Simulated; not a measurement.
## Migration: Zn started in the widest void in zincblende BN, 65 atoms, charge +2

Computed with DFT, PBEsol, PAW, plane waves.

Command:

```sh
dft run in.yaml --threads 8 --pin off --max-ram 118750MiB --runs-dir r --events-out ev --progress --plain --backend cuda --devices 0, --max-vram 170GiB
```

The input less its lattice and atoms:

```yaml
crystal:
  symmetry: { detect: false }
kpoints:
  mp_grid: { grid: [1, 1, 1], shift: [0.25, 0.25, 0.25] }
hamiltonian:
  xc: pbesol
total_charge: 2
scf:
  occupations: { method: fermi_dirac, width: 0.01 }
neb:
  images: 5
  f_tol: 0.06
  max_iterations: 90
  relax_end_points: true
```

First end, relaxed:

```xyz
65
Lattice="7.2116 0.0000 0.0000 0.0000 7.2116 0.0000 0.0000 0.0000 7.2116" Properties=species:S:1:pos:R:3 pbc="T T T"
B     7.2070    7.2041    7.2012
B     7.1850    7.1821    3.5964
B     7.1850    3.5993    7.1792
B     7.1818    3.6236    3.6207
B     3.6021    7.1822    7.1793
B     3.6265    7.1788    3.6207
B     3.6264    3.6236    7.1759
B     3.7657    3.7617    3.7592
B     1.7771    1.7743    7.1684
B     1.6517    1.6483    3.7087
B     1.8045    5.4302    7.1815
B     1.7858    5.4398    3.6216
B     5.4329    1.8016    7.1817
B     5.4428    1.7827    3.6218
B     5.4114    5.4086    7.2066
B     5.4411    5.4382    3.6012
B     1.7771    7.1713    1.7713
B     1.8045    7.1845    5.4272
B     1.6514    3.7120    1.6455
B     1.7858    3.6245    5.4369
B     5.4330    7.1845    1.7987
B     5.4115    7.2095    5.4057
B     5.4428    3.6246    1.7799
B     5.4411    3.6041    5.4353
B     7.1742    1.7742    1.7712
B     7.1874    1.8016    5.4272
B     7.1874    5.4302    1.7987
B     0.0009    5.4086    5.4056
B     3.7147    1.6486    1.6461
B     3.6274    1.7828    5.4370
B     3.6274    5.4399    1.7798
B     3.6071    5.4381    5.4352
N     0.8989    0.8961    0.8931
N     0.8497    0.8468    4.5560
N     0.8495    4.5591    0.8438
N     0.9062    4.5067    4.5038
N     4.5616    0.8470    0.8441
N     4.5097    0.9032    4.5039
N     4.5096    4.5068    0.9003
N     4.5787    4.5758    4.5729
N     2.6982    2.6956    0.7916
N     2.7200    2.7169    4.6199
N     2.7060    6.3081    0.8830
N     2.7081    6.3134    4.5206
N     6.3108    2.7032    0.8830
N     6.3164    2.7052    4.5207
N     6.3120    6.3093    0.8965
N     6.3158    6.3129    4.5080
N     2.6983    0.7946    2.6926
N     2.7060    0.8860    6.3051
N     2.7197    4.6229    2.7138
N     2.7081    4.5236    6.3105
N     6.3109    0.8859    2.7003
N     6.3121    0.8995    6.3063
N     6.3164    4.5236    2.7023
N     6.3157    4.5110    6.3099
N     0.7974    2.6954    2.6924
N     0.8888    2.7032    6.3051
N     0.8888    6.3080    2.7002
N     0.9023    6.3092    6.3062
N     4.6256    2.7170    2.7143
N     4.5264    2.7053    6.3106
N     4.5264    6.3135    2.7023
N     4.5138    6.3129    6.3100
Zn    2.7272    2.7250    2.7217
```

The last end differs by the jump below and was relaxed too.

Atom 65 (Zn) jumps. The converged band:

```tsv
image	path length (Å)	energy (eV)	x of the mover (Å)	y (Å)	z (Å)
0	0.00	0.000	2.727	2.725	2.722
1	0.43	0.177	2.637	2.594	2.587
2	0.86	0.441	2.447	2.438	2.435
3	1.28	0.674	2.189	2.223	2.229
4	1.67	0.503	1.980	2.027	2.044
5	2.05	0.260	1.837	1.888	1.898
6	2.44	0.114	1.774	1.771	1.768
```

Highest image (3):

```xyz
65
Lattice="7.2116 0.0000 0.0000 0.0000 7.2116 0.0000 0.0000 0.0000 7.2116" Properties=species:S:1:pos:R:3 pbc="T T T"
B     0.0132    7.2087    7.2056
B     7.1950    7.2025    3.5976
B     7.1949    3.6008    7.2001
B     7.0985    3.6983    3.6937
B     3.6308    7.1691    7.1657
B     3.6596    7.1551    3.6168
B     3.6584    3.6207    7.1530
B     3.6131    3.6115    3.6082
B     1.8384    1.7772    7.1274
B     1.5892    1.9341    3.9546
B     1.8173    5.4175    7.1792
B     1.7844    5.4500    3.6478
B     5.4440    1.7891    7.1603
B     5.4117    1.7909    3.6164
B     5.4185    5.4015    7.1977
B     5.3991    5.4086    3.6002
B     1.8412    7.1288    1.7725
B     1.8171    7.1837    5.4141
B     1.6063    3.9513    1.9169
B     1.7838    3.6527    5.4473
B     5.4443    7.1626    1.7859
B     5.4181    7.2009    5.3982
B     5.4124    3.6187    1.7881
B     5.3977    3.6036    5.4064
B     7.1238    1.7962    1.7951
B     7.1703    1.8137    5.4430
B     7.1728    5.4449    1.8100
B     7.1999    5.4280    5.4245
B     3.8786    1.6796    1.6814
B     3.6294    1.7775    5.4064
B     3.6316    5.4098    1.7740
B     3.6082    5.4001    5.3963
N     0.9329    0.9175    0.9147
N     0.8655    0.8746    4.5541
N     0.8662    4.5567    0.8720
N     0.8855    4.5404    4.5365
N     4.6224    0.8213    0.8172
N     4.5186    0.8942    4.5005
N     4.5194    4.5032    0.8908
N     4.4984    4.4970    4.4941
N     2.8696    2.6146    0.6823
N     2.6900    2.7213    4.5480
N     2.7236    6.2731    0.8593
N     2.7119    6.3059    4.5113
N     6.3047    2.7059    0.8880
N     6.2813    2.7147    4.5338
N     6.3319    6.3058    0.8916
N     6.3099    6.3105    4.5034
N     2.8784    0.6802    2.6040
N     2.7227    0.8643    6.2716
N     2.6924    4.5512    2.7173
N     2.7120    4.5150    6.3022
N     6.3036    0.8896    2.7034
N     6.3313    0.8948    6.3030
N     6.2829    4.5363    2.7107
N     6.3097    4.5066    6.3076
N     0.6785    2.8102    2.8143
N     0.9023    2.7118    6.3128
N     0.9038    6.3158    2.7081
N     0.9112    6.3177    6.3141
N     4.5343    2.6850    2.6827
N     4.5362    2.6992    6.2752
N     4.5383    6.2767    2.6961
N     4.5249    6.2888    6.2854
Zn    2.1888    2.2225    2.2287
```

What are the barriers forward and back?

0.674 eV forward and 0.560 eV back, at the single k point (¼, ¼, ¼) without its symmetry partners and without charge corrections. The two differ because the ends are different sites or relaxed into different distortions; from the lower end the barrier is the larger one. The one k point singles out an axis, so the ends can be distorted along it and jumps that symmetry makes equal can differ. The highest image climbed; that it is a first-order saddle isn't proved.

Time: 29 s of wall time on one NVIDIA GB200 with 8 processor threads, on a host shared with other runs; peak host memory 1.9 GiB.
